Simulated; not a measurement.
## Structure search for DyTe2As3

Level of theory: DFT PBE, scalar-relativistic, plane waves, PAW, and for the lanthanide a 4f-in-core norm-conserving potential. All cells share a 630 eV cutoff and Γ-centred k meshes spaced at most about 0.3 Å⁻¹ (about 0.25 or finer for metals, 2π included). No spin polarisation.

Energies over the elements count from the elements' standard structures at the same level, with no fitted energy shifts.

All energies are static (0 K, no zero-point motion). Larger cells and other orderings weren't all tried, so the list isn't exhaustive. Weakly bound directions are ill-defined at this level, which has no dispersion term (P6/mmm at 41.2 Å³/atom), and this can change margins and order among such cells. These runs have no spin–orbit coupling, which can matter for Te. The reference forms of As and Te are held partly by dispersion forces, which this level lacks.

Invented guesses were relaxed alike, and ends that match in structure were merged. ΔE counts from the first row. Coordination counts As atoms around Dy and Te (those within 1.25 times the shortest such distance or 1.15 times the sum of covalent radii; a plus sign parts nearer from farther groups; the shortest distance is added where it is long for a bond). The ends were matched against large subsets of the Crystallography Open Database and the Materials Project, so a missing match doesn't prove that a structure is unreported.

| # | reached from | type and space group | atoms | Å³/atom | coordination | ΔE (meV/atom) | gap on mesh (eV) | in databases |
| --- | --- | --- | --- | --- | --- | --- | --- | --- |
| 1 | Sc2AlCo3 type (R-3m) | R-3m (No. 166) | 6 | 26.0 | Dy 6, Te 3 | 0 | 0.00 | no match |
| 2 | SmB2Rh3 type (P6/mmm) | P6/mmm (No. 191) | 6 | 25.5 | Dy 12 from 4.0 Å, Te 6 from 3.2 Å | 270 | 0.00 | no match |
| 3 | random cell | P6/mmm (No. 191) | 6 | 41.2 | Dy 12+12 from 6.0 Å, Te 6 from 3.7 Å | 819 | 0.00 | no match |

The lowest: Space group R-3m (No. 166), trigonal, a = 5.984 Å, c = 15.067 Å. Dy has 6 As at 3.05 Å and 6 Te at 3.46 Å; around Te lie 3 As at 2.90 Å, 3 Dy at 3.46 Å and 3 Te at 3.47 Å; around As lie 2 Te at 2.90 Å, 4 As at 2.99 Å and 2 Dy at 3.05 Å. Its energy over the elements is −0.24 eV/atom. A negative formation energy is needed for stability but isn't enough: competing phases decide. An observed structure of this formula, if there is one, may be missing.

```
Dy Te As
1.0
     2.99218    1.72754    5.02238
    -2.99218    1.72754    5.02238
     0.00000   -3.45507    5.02238
Dy Te As
1 2 3
Direct
  0.00000 0.00000 0.00000
  0.67875 0.67875 0.67875
  0.32125 0.32125 0.32125
  0.00000 0.50000 0.00000
  0.50000 0.00000 0.00000
  0.00000 0.00000 0.50000
```

The second: Space group P6/mmm (No. 191), hexagonal, a = 5.608 Å, c = 5.617 Å. Dy is surrounded by 6 Te at 3.24 Å; around Te lie 3 Dy at 3.24 Å, 3 Te at 3.24 Å and 6 As at 3.24 Å; around As lie 4 As at 2.80 Å and 4 Te at 3.24 Å. The shortest distance is 2.90 Å (Te–As) in the first and 2.80 Å (As–As) in the second. Cells relaxed within their symmetry can be saddle points.

```cif
data_structure
_symmetry_space_group_name_H-M 'P6/mmm'
_symmetry_Int_Tables_number 191
_cell_length_a 5.6076
_cell_length_b 5.6076
_cell_length_c 5.6166
_cell_angle_alpha 90.000
_cell_angle_beta 90.000
_cell_angle_gamma 120.000
_cell_volume 152.95
loop_
_atom_site_label
_atom_site_type_symbol
_atom_site_symmetry_multiplicity
_atom_site_Wyckoff_symbol
_atom_site_fract_x
_atom_site_fract_y
_atom_site_fract_z
_atom_site_occupancy
Dy1 Dy 1 a 0.00000 0.00000 0.00000 1
Te1 Te 2 c 0.33333 0.66667 0.00000 1
As1 As 3 g 0.50000 0.00000 0.50000 1
```

Some structure types and database cells were kept out of the candidates from the start, so a known form may be missing.

The lanthanide is trivalent by construction, without f bands, f moments or other valences. The reference runs of the other elements, and any phases without the lanthanide, used 420 eV, which shifts energies against them by under 10 meV/atom. The lanthanide's reference is the lowest of its hcp, dhcp and fcc cells.
